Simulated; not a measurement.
Cu Kα1 powder pattern (kinematic, no thermal factors).
2θ (°) (relative intensity): 15.64 (2), 23.55 (36), 27.94 (24), 29.05 (67), 31.58 (38), 32.18 (49), 36.86 (54), 39.77 (4), 40.74 (30), 42.66 (24), 43.13 (100), 46.88 (25), 48.18 (3), 49.30 (26), 51.77 (6), 56.62 (8), 56.88 (10), 57.62 (23), 57.74 (24), 58.37 (14), 63.23 (9), 64.30 (15), 64.54 (8), 65.34 (5), 65.92 (13), 65.94 (4), 67.31 (15), 67.66 (11), 70.50 (14), 72.40 (2), 73.08 (4), 74.39 (9), 78.43 (2), 79.29 (12), 79.95 (1), 82.31 (3), 85.18 (6), 85.40 (11), 86.13 (7), 86.66 (4), 89.02 (11)

The pattern is computed from a structure relaxed with DFT PBE, scalar-relativistic, plane waves, PAW. No spin polarisation. Its elements are K, O, Zr.

Problem. Give the structure.

Solution. K2ZrO3.
Space group P-4m2 (No. 115). a = 3.191 Å, b = 3.191 Å, c = 11.323 Å, α = 90.00°, β = 90.00°, γ = 90.00°
```tsv
atom	site	symmetry	x	y	z
K	2g	2mm.	0.0000	0.5000	0.7319
Zr	1a	-4m2	0.0000	0.0000	0.0000
O	1b	-4m2	0.5000	0.5000	0.0000
O	2g	2mm.	0.0000	0.5000	0.1513
```

A pattern alone doesn't exclude other cells with like lines; this is the one computed.

The cell was found from a structure generator's guess, not taken from experiment. No dispersion correction is applied, so the spacing between layers, chains or molecules is poorly fixed.

Wall time of the runs with 6 atoms in the input, where recorded: PBE single point, 2.2 min; PBE cell relaxation, 4.9 min. They ran on one thread of Arm Neoverse V2. Launch command: `dft run input.yaml --threads 1 --pin off --max-ram 2560MiB --backend cpu --events-out ev --progress --plain --runs-dir out`. The times give a sense of scale, and aren't a controlled comparison. The hosts were shared, and the program was a development build.
